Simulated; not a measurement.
# Structure search: one Nb2SnSe candidate

Level of theory: DFT PBE, scalar-relativistic, plane waves, PAW. Cutoff 420 eV, Gaussian smearing, Γ-centred meshes. Cell and atoms relax first on a coarse mesh, the cell is then made exact in the group found at 0.06 to 0.08 Å, and last on a converged mesh; the steps can't lower the symmetry of their start. No spin polarisation.

The guess for Nb2SnSe was proposed by analogy with related compounds (P6_3/mmc, No. 194). Its size is a guess.

```
Nb Sn Se
1.0
     3.75000    0.00000    0.00000
    -1.87500    3.24760    0.00000
     0.00000    0.00000   13.86000
Nb Sn Se
4 2 2
Direct
  0.33333 0.66667 0.36700
  0.33333 0.66667 0.13300
  0.66667 0.33333 0.86700
  0.66667 0.33333 0.63300
  0.00000 0.00000 0.50000
  0.00000 0.00000 0.00000
  0.66667 0.33333 0.25000
  0.33333 0.66667 0.75000
```

Energies over the elements count from the elements' standard structures at the same level, with no fitted energy shifts. The references include grey tin.

Problem. Which structure results?

Solution. The symmetry stays P6_3/mmc (No. 194). The volume per atom shrinks by 9.5 %, from 21.1 to 19.1 Å³. The shortest distance goes from 2.71 Å (Nb–Se) to 2.64 Å (Nb–Se). The ratio c/a of the conventional cell changes by a factor of 1.42. Conventional cell: a = 3.230 Å, c = 16.908 Å. Nb is surrounded by 3 Se at 2.64 Å, 3 Sn at 3.01 Å and 6 Nb at 3.23 Å; Sn has 6 Nb at 3.01 Å and 6 Sn at 3.23 Å; Se has 6 Nb at 2.64 Å and 6 Se at 3.23 Å.

Space group P6_3/mmc (No. 194). a = 3.230 Å, b = 3.230 Å, c = 16.908 Å, α = 90.00°, β = 90.00°, γ = 120.00°
```tsv
atom	site	symmetry	x	y	z
Nb	4f	3m.	0.3333	0.6667	0.3602
Sn	2a	-3m.	0.0000	0.0000	0.5000
Se	2d	-6m2	0.6667	0.3333	0.2500
```

Problem. How does it come out in energy, and is it a metal?

Solution.

- Energy over the elements: −0.24 eV/atom
- Gap on the 12×12×2 mesh of the 8-atom cell: 0 eV (a metal)

The last run used Gaussian smearing of 0.10 eV. The reference form of Se is held partly by dispersion forces, which this level lacks. Symmetry constrained the relaxation, so the result can be a saddle point. Another cell of the same search, in P-6m2, lies 62 meV/atom lower, so this cell isn't the stable form at this level.

Wall times, where recorded: PBE single point (8 atoms), 28 s; PBE cell relaxation (3 runs, 4 to 8 atoms), 77 s to 3.2 min each. They ran on one thread of Intel Xeon at 2.5 GHz (Skylake/Cascade Lake). Launch command: `dft run input.yaml --threads 1 --pin off --max-ram 2560MiB --backend cpu --events-out ev --progress --plain --runs-dir out`. Each time covers all that its run computed. The hosts were shared, and the program was a development build.
